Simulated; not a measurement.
Structures of LiPtF₆: which is lowest?

Plane-wave DFT with scalar-relativistic PAW potentials, cutoff 420 eV, Γ-centred meshes chosen by cell and gap, Gaussian smearing with energies taken to zero width. Every cell was relaxed (cell and atoms) in a run of its own, within the symmetry of its start. Functional: PBE.

Relaxed structures (starts from databases or built by putting these elements on another compound's sites):
A. R-3m, 8 atoms in the computed cell, a = 7.429 Å, c = 6.961 Å; sites (symmetry × multiplicity) Li -3m × 3, Pt -3m × 3, F .m × 18; start: built
B. Fm-3m, 8 atoms in the computed cell, a = 7.921 Å; sites (symmetry × multiplicity) Li m-3m × 4, Pt m-3m × 4, F 4m.m × 24; start: built

**Question.** Rank them by energy. Could pressure change the order?

**Answer.**
| structure | group | E − E(lowest) (meV/atom) | V (Å³/atom) | gap on mesh (eV) |
| --- | --- | --- | --- | --- |
| B | Fm-3m | 0.0 | 15.53 | 0.00 |
| A | R-3m | 116 | 13.86 | 0.00 |

B is lowest, 116 meV/atom under A. A is denser by 1.66 Å³/atom, so pressure favours it: ΔE/ΔV, with ΔE in eV and 1 eV/Å³ = 160.2 GPa, gives about 11 GPa for equal enthalpy if both cells were rigid, a rough figure since the two compress differently. Other structures may lie lower than all of these, and vibrations aren't counted.

Spin-orbit coupling is left out, which matters for the bands of heavy elements. Magnetic cells started from one order each; another order can shift an energy by tens of meV per atom.

Cost: of two timed runs behind this (PBE cell relaxation; inputs of 8 atoms), the shorter needed 56 s of wall time and the longer 18 min, on one thread of Arm Neoverse V1. Launch command: `dft run input.yaml --threads 1 --pin off --max-ram 2560MiB --backend cpu --events-out ev --progress --plain --runs-dir out`. The hosts were shared, and the program was a development build.
